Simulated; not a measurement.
Trial structure of PdPt₃S₈, not yet relaxed:

```cif
data_structure
_symmetry_space_group_name_H-M 'P-3m1'
_symmetry_Int_Tables_number 164
_cell_length_a 7.1727
_cell_length_b 7.1727
_cell_length_c 5.6564
_cell_angle_alpha 90.000
_cell_angle_beta 90.000
_cell_angle_gamma 120.000
_cell_volume 252.02
loop_
_atom_site_label
_atom_site_type_symbol
_atom_site_symmetry_multiplicity
_atom_site_Wyckoff_symbol
_atom_site_fract_x
_atom_site_fract_y
_atom_site_fract_z
_atom_site_occupancy
Pd1 Pd 1 a 0.00000 0.00000 0.00000 1
Pt1 Pt 3 e 0.00000 0.50000 0.00000 1
S1 S 2 d 0.33333 0.66667 0.77966 1
S2 S 6 i 0.33333 0.16667 0.77966 1
```

Level of theory: DFT PBE, scalar-relativistic, plane waves, PAW. Settings: cutoff 420 eV, Γ-centred mesh 3×3×4 on the computed 12-atom cell, Gaussian smearing of 0.10 eV; no spin polarisation.

Energies over the elements count from the elements' standard structures at the same level, with no fitted energy shifts.

Question: Estimate its pressure, forces and energy as it stands.

Answer: The pressure is -1.6 GPa (the mean over three directions, positive in compression), the largest force is 0.33 eV/Å, and the energy is −0.32 eV/atom against the elements. The shortest distance is 2.42 Å.

Question: Is it a good guess?

Answer: A fair one: relaxing gains under 0.03 eV/atom in 14 ionic steps and ends at −0.326 eV/atom on the finer mesh. The symmetry stays P-3m1 (No. 164). The volume per atom grows by 13.3 %, from 21.0 to 23.8 Å³. The shortest distance goes from 2.42 Å (Pd–S and Pt–S) to 2.40 Å (Pt–S). The ratio c/a of the conventional cell changes by a factor of 1.15. Conventional cell: a = 7.144 Å, c = 6.460 Å. Pd is surrounded by 6 S at 2.41 Å; Pt is surrounded by 6 S at 2.40 Å; around S on a site of symmetry 3m lie 3 Pt at 2.40 Å; 1 more site not described.

The last run used a 6×6×4 mesh (in the run's order of axes) for its 12-atom cell and Gaussian smearing of 0.02 eV. No dispersion correction is applied, so the spacing and binding between layers, chains or molecules are poorly described. Spin–orbit coupling, which can matter for Pt, is left out. The reference form of S is held partly by dispersion forces, which this level lacks. The relaxation can't lower the symmetry of the start, and the grade says only how near the guess is to its own end. A structure relaxed within its symmetry needn't be a true minimum.

Wall time of the runs with 12 atoms in the input, where recorded: PBE single point, 11 s; PBE cell relaxation (2 runs), 78 s to 9.7 min each. They ran on one thread of Arm Neoverse V2. Launch command: `dft run input.yaml --threads 1 --pin off --max-ram 2560MiB --backend cpu --events-out ev --progress --plain --runs-dir out`. The times give a sense of scale, and aren't a controlled comparison. The hosts were shared, so the times are rough. The program was a development build.
